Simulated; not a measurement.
# Notes on HfPd

```
Pd Hf
1.0
     3.24850    0.00000    0.00000
     0.00000    3.24850    0.00000
     0.00000    0.00000    3.24850
Pd Hf
1 1
Direct
  0.50000 0.50000 0.50000
  0.00000 0.00000 0.00000
```

The numbers come from plane-wave PAW DFT: PBE, no spin polarisation, 420 eV, 10×10×10 Γ-centred k points, fermi-dirac occupations (width 0.011 eV). Nothing was relaxed.

Task: Which element gives electrons and which takes them?

Result: Bader charges in e: Hf +1.44, Pd -1.44. In the mean Hf gives up most and Pd takes most.

Task: Describe some of the short contacts.

Result: Pd–Hf at 2.81 Å: least valence density 0.28 e/Å³ and ELF 0.21 there. Pd–Pd at 3.25 Å: least valence density 0.20 e/Å³ and ELF 0.28 there. Hf–Hf at 3.25 Å: least valence density 0.17 e/Å³ and ELF 0.21 there. Both are smooth PAW fields, read partly inside the augmentation spheres.

Task: What is the formation energy?

Result: -0.56 eV an atom against the elements' usual phases (free molecules for gases, crystals otherwise, with no correction for O₂ or N₂), so it is bound against them; other compounds may still compete. Relaxing would lower it.

Task: What happens at the Fermi level?

Result: It is a metal, with about 1.8 states/eV a cell as the mean within 0.25 eV of the Fermi level, mostly Hf d (71 %) and Pd d (17 %).

Task: What does the stress say?

Result: The pressure is 12.9 GPa (compression positive), so with the atoms held at these fractions the cell would first expand.

Origin: a known structure type with other elements, at an estimated volume, so it need not be a known compound.

Run time: the run behind this (2 atoms in its input) took 9.1 s (wall time) on one thread (processor not recorded). The program was a development build.
